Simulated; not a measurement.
All numbers below come from DFT PBE, scalar-relativistic, plane waves, PAW. Cutoff 420 eV, Γ-centred 12×12×4 mesh (6-atom cell), Gaussian smearing of 0.02 eV, no spin polarisation.

Formation energies are uncorrected and refer to the elements' standard structures at the same level (O₂ as a molecule).

Task: Propose a candidate for a trigonal semiconductor with formula MgZn2O3, with a gap near 1.2 eV, a formation energy near −1.81 eV/atom and about 12 Å³ per atom, in a cell of 6 atoms.

Result: MgZn2O3, space group P3m1 (No. 156). Mg is surrounded by 4 O at 1.99–2.00 Å; Zn on its first site is surrounded by 4 O at 2.00 Å; Zn on its second site has 4 O at 2.00–2.01 Å; O on its first site is surrounded by 3 Mg at 1.99 Å and 1 Zn at 2.00 Å; 2 more sites not described.

```cif
data_structure
_symmetry_space_group_name_H-M 'P 1'
_symmetry_Int_Tables_number 1
_cell_length_a 3.2676
_cell_length_b 3.2676
_cell_length_c 7.9645
_cell_angle_alpha 90.000
_cell_angle_beta 90.000
_cell_angle_gamma 120.000
_cell_volume 73.65
loop_
_atom_site_label
_atom_site_type_symbol
_atom_site_fract_x
_atom_site_fract_y
_atom_site_fract_z
_atom_site_occupancy
Mg1 Mg 0.33333 0.66667 0.33044 1
Zn1 Zn 0.00000 0.00000 0.00186 1
Zn2 Zn 0.66667 0.33333 0.66660 1
O1 O 0.00000 0.00000 0.25268 1
O2 O 0.66667 0.33333 0.91747 1
O3 O 0.33333 0.66667 0.58094 1
```

- Volume per atom: 12.27 Å³
- Density: 4.58 g/cm³
- Energy over the elements: −1.813 eV/atom
- Gap on the 12×12×4 mesh of the 6-atom cell: 1.24 eV

It was reached by relaxing an invented guess, and it needn't be the stable form of this composition. Other answers may fit too; this one was computed.

Kohn–Sham gaps at this level usually fall short of measured ones. A later test with randomly moved atoms came back to the same energy, though modes that don't fit the test's cell weren't probed.

Wall times with 6 atoms in the input, where recorded: PBE single point, 0.9 s; PBE cell relaxation, 8.9 s. They ran on 4 threads of Arm Neoverse V2. Launch command: `dft run input.yaml --threads 4 --pin off --max-ram 8192MiB --backend cpu --events-out ev --progress --plain --runs-dir out`. This isn't a like-for-like benchmark. The hosts were shared, so the times are rough. The program was a development build.
